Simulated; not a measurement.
# What a trial cell of CsSb relaxes into

Computed with DFT PBE, scalar-relativistic, plane waves, PAW. Cutoff 420 eV, Γ-centred k mesh, Gaussian smearing, no spin polarisation in the final step.

The start puts CsSb on the CrB structure type (Cmcm, No. 63), with Cs in place of Cr, Sb in place of B, at a guessed volume.

```xyz
4
Lattice="2.5948 -6.8464 0.0000 2.5948 6.8464 0.0000 0.0000 0.0000 5.1545" Properties=species:S:1:pos:R:3 pbc="T T T"
Cs    2.5948   -4.8472    3.8659
Cs    2.5948    4.8472    1.2886
Sb    2.5948   -0.6846    3.8659
Sb    2.5948    0.6846    1.2886
```

Cell and atoms relax at zero pressure; the relaxation can't lower the symmetry of the start. After a coarse first stage the cell is made exact in the group found at 0.06 Å.

The zero of energy is the elements' standard structures at the same level; no fitted shifts are applied.

Question: Which crystal results?

Answer: It keeps Cmcm (No. 63). The result has the CrB (Cs on Cr sites) structure. Conventional cell: a = 6.090 Å, b = 13.645 Å, c = 4.736 Å. Around Cs lie 7 Sb at 3.99–4.10 Å, 2 Cs at 4.42 Å and 6 Cs at 4.74–4.94 Å; Sb is coordinated by 2 Sb at 2.93 Å.

```
Cs Sb
1.0
     3.04490   -6.82229    0.00000
     3.04490    6.82229    0.00000
     0.00000    0.00000    4.73621
Cs Sb
2 2
Direct
  0.86332 0.13668 0.75000
  0.13668 0.86332 0.25000
  0.56305 0.43695 0.75000
  0.43695 0.56305 0.25000
```

Question: What are its volume, energy, density and gap?

Answer: The volume per atom is 49.19 Å³ and the density is 4.30 g/cm³. The energy over the elements is -0.45 eV/atom and the gap on the 8×8×10 mesh is 0 eV (a metal).

The final run used a 8×8×10 mesh on its 4-atom cell and 0.10 eV smearing. For metals, differences of a few meV/atom aren't resolved. Spin–orbit coupling is left out. A structure relaxed within its symmetry needn't be a true minimum.

Cost: 3 runs of about 8 core-minutes in all, on Arm Neoverse V1 (shared hosts).